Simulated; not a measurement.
# GeAt₂ (space group P-3m1, from a cell of GeI2)

Method: PBEsol, scalar-relativistic; no spin polarisation; PAW, 600 eV, Γ-centred 6×6×4 mesh, 0.05 eV Gaussian smearing. The datasets are the program's generated set soft_2.

```yaml
crystal:
  lattice:
    - [4.28759, 0.00000, 0.00000]
    - [-2.14379, 3.71316, 0.00000]
    - [0.00000, 0.00000, 6.93653]
  atoms:
    - { symbol: Ge, position: [0.00000, 0.00000, 0.00000] }
    - { symbol: At, position: [0.33333, 0.66667, 0.25934] }
    - { symbol: At, position: [0.66667, 0.33333, 0.74066] }
```

The cell came from substitution into a structure type; whether the compound takes it is for experiment to say.

Task: Which orbitals make up the states within about 0.6 eV of each band edge?

Result: Valence edge: At 6p 80 %, Ge 4s 17 %. Conduction edge: Ge 4p 75 %, At 6p 18 %. Shares are among the projected shells; the gap is 1.10 eV.

Density of states (tetrahedra, averaged over 0.3 eV; states/eV per cell of 3 atoms; energy in eV from the Fermi level; projections on Löwdin-orthogonalised atomic orbitals, summed over sites):

| E | total | At 6p | Ge 4p | Ge 4s | At 6s |
| --- | --- | --- | --- | --- | --- |
| -5.20 | 0.00 | 0.00 | 0.00 | 0.00 | 0.00 |
| -4.90 | 0.57 | 0.38 | 0.18 | 0.00 | 0.01 |
| -4.60 | 2.03 | 1.37 | 0.63 | 0.00 | 0.02 |
| -4.30 | 2.07 | 1.42 | 0.61 | 0.01 | 0.02 |
| -4.00 | 2.02 | 1.42 | 0.55 | 0.02 | 0.02 |
| -3.70 | 3.32 | 2.42 | 0.81 | 0.03 | 0.03 |
| -3.40 | 3.00 | 2.18 | 0.73 | 0.04 | 0.03 |
| -3.10 | 3.15 | 2.30 | 0.77 | 0.03 | 0.03 |
| -2.80 | 2.36 | 1.86 | 0.44 | 0.03 | 0.02 |
| -2.50 | 2.95 | 2.45 | 0.40 | 0.05 | 0.02 |
| -2.20 | 3.42 | 2.95 | 0.37 | 0.06 | 0.02 |
| -1.90 | 4.40 | 3.97 | 0.28 | 0.09 | 0.02 |
| -1.60 | 3.67 | 3.45 | 0.09 | 0.09 | 0.01 |
| -1.30 | 3.17 | 2.74 | 0.06 | 0.32 | 0.00 |
| -1.00 | 2.60 | 2.07 | 0.06 | 0.44 | 0.00 |
| -0.70 | 1.29 | 1.01 | 0.03 | 0.23 | 0.00 |
| -0.40 | 0.00 | 0.00 | 0.00 | 0.00 | 0.00 |
| -0.10 | 0.00 | 0.00 | 0.00 | 0.00 | 0.00 |
| 0.20 | 0.00 | 0.00 | 0.00 | 0.00 | 0.00 |
| 0.50 | 0.00 | 0.00 | 0.00 | 0.00 | 0.00 |
| 0.80 | 0.03 | 0.00 | 0.02 | 0.00 | 0.00 |
| 1.10 | 0.25 | 0.05 | 0.18 | 0.00 | 0.02 |
| 1.40 | 0.97 | 0.21 | 0.67 | 0.00 | 0.05 |
| 1.70 | 2.36 | 0.59 | 1.55 | 0.01 | 0.07 |
| 2.00 | 3.72 | 1.03 | 2.34 | 0.00 | 0.08 |
| 2.30 | 3.93 | 1.16 | 2.42 | 0.00 | 0.05 |
| 2.60 | 3.98 | 1.25 | 2.36 | 0.00 | 0.06 |
| 2.90 | 2.71 | 0.90 | 1.57 | 0.00 | 0.04 |
| 3.20 | 1.41 | 0.50 | 0.79 | 0.00 | 0.02 |
| 3.50 | 0.65 | 0.24 | 0.36 | 0.00 | 0.01 |
| 3.80 | 0.11 | 0.01 | 0.01 | 0.00 | 0.00 |
| 4.10 | 0.63 | 0.03 | 0.02 | 0.00 | 0.00 |
| 4.40 | 1.26 | 0.03 | 0.03 | 0.00 | 0.00 |
| 4.70 | 1.61 | 0.03 | 0.02 | 0.00 | 0.00 |
| 5.00 | 1.90 | 0.03 | 0.02 | 0.00 | 0.00 |

Spin–orbit coupling, left out here, shifts 6p levels by as much as this gap and could close it. Crossing the gap moves an electron from the anion's filled p shell to the metal's empty orbitals, as in polar semiconductors.

Kohn–Sham gaps of semilocal functionals lie under measured ones, often by a third or more. Spin–orbit coupling, which matters for such heavy elements, is left out. The cutoff lies a little under the one recommended for one of the datasets.

The PBEsol single point behind this (3 atoms in its input) took 17 s of wall time on 4 threads (processor not recorded). The program was a development build.
